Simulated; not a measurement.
Input and command of a plane-wave DFT calculation:

```yaml
crystal:
  lattice:
    - [4.7651011892, 0.0, 0.0]
    - [-2.3825505946, 4.1266986814, 0.0]
    - [0.0, 0.0, 3.8445702776]
  atoms:
    - { symbol: Mn, position: [0.5, 0.0, 0.0], spin: 4.0 }
    - { symbol: Mn, position: [0.5, 0.5, 0.0], spin: 4.0 }
    - { symbol: Mn, position: [0.0, 0.5, 0.0], spin: 4.0 }
    - { symbol: Ir, position: [0.0, 0.0, 0.0] }
    - { symbol: Ir, position: [0.3333333333, 0.6666666667, 0.5] }
    - { symbol: Ir, position: [0.6666666667, 0.3333333333, 0.5] }
basis:
  ecutwfc: 420
kpoints:
  mp_grid: { grid: [6, 6, 6] }
hamiltonian:
  xc: pbe
scf:
  occupations: { method: gaussian, width: 0.1 }
  lower_state_search: "off"
output:
  forces: true
  stress: true
  eigenvalues: true
  populations: true
magnetization:
  spin_polarized: true
```

```bash
dft run input.yaml --threads 1 --pin off --max-ram 2560MiB --backend cpu --events-out ev --progress --plain --runs-dir out
```

Processor: Arm Neoverse N1, 1 thread, on a host shared with other jobs.

Problem. Estimate time, memory and problem size.

Solution. About 65 s on 1 thread of Arm Neoverse N1, on a shared host, peak memory 0.48 GiB. It solves 65 bands at 28 k points (the mesh reduced by the symmetry that the task leaves, which can be less than the crystal's) with about 1447 plane waves, in 17 SCF iterations.
